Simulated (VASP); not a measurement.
Wanted: the native input for a VASP 6.6.1 run.

```yaml
Task: relaxation of the atoms
Functional: RPBE
Potentials_or_basis: VASP PAW PBE potentials, release 64 (Rh_pv)
Cutoff: 520 eV
k_mesh: 11 × 11 × 1
Occupations: gaussian, width 0.05 eV
Spin: no spin polarisation
Dipole_correction: yes
Atoms_held_fixed_from_0: "[0]"
Further_INCAR_settings: ALGO = Normal; EDIFF = 1e-07; IBRION = 2; EDIFFG = -0.01; NSW = 40
```

The structure of Rh lies in POSCAR:

```
Rh
1.0
    2.4265300000      0.1231000000      0.0000000000
   -0.2893500000      2.4123600000      0.0000000000
    0.0000000000      0.0000000000     23.8000000000
Rh
1
Selective dynamics
Direct
    0.5000000000      0.5000000000      0.2941200000  F F F
```

The cell was built by a generator and needn't be a form met in nature.

One way to write it, as run:

INCAR

```
SYSTEM = Rh
ALGO     = Normal         ! electronic algorithm
DIPOL    = 0.5 0.5 0.294
EDIFF    = 1E-7           ! SCF threshold, eV
EDIFFG   = -0.01          ! ionic threshold
ENCUT    = 520            ! plane-wave cutoff, eV
GGA      = RP             ! functional
IBRION   = 2              ! ionic algorithm
IDIPOL   = 3            
ISIF     = 2              ! what is computed and relaxed
ISMEAR   = 0              ! smearing method
LASPH    = .True.         ! aspherical terms in the spheres
LCHARG   = .False.        ! write CHGCAR
LDIPOL   = .True.       
LREAL    = .False.        ! projectors in reciprocal space
LWAVE    = .False.        ! write WAVECAR
NELM     = 100            ! most SCF steps
NSW      = 40             ! ionic steps
PREC     = Accurate       ! precision mode
SIGMA    = 0.05           ! smearing width, eV
```

KPOINTS

```
k-points
0
Gamma
  11 11 1
  0 0 0
```

Potentials or basis: VASP PAW PBE potentials, release 64 (Rh_pv).

The run is started by

```console
$ cat potpaw_PBE.64/Rh_pv/POTCAR > POTCAR
$ mpirun -np 1 vasp_std > vasp.out
```

It gave:

```yaml
Band_gap_on_the_k_mesh: none (metal or under the smearing width)
```

Caveat: the relaxation stopped at its first step, so nothing moved.

It took 56 s on 1 thread of AMD EPYC 7R13 Processor (Zen 3), with other jobs on the host, peak memory 0.21 GiB.
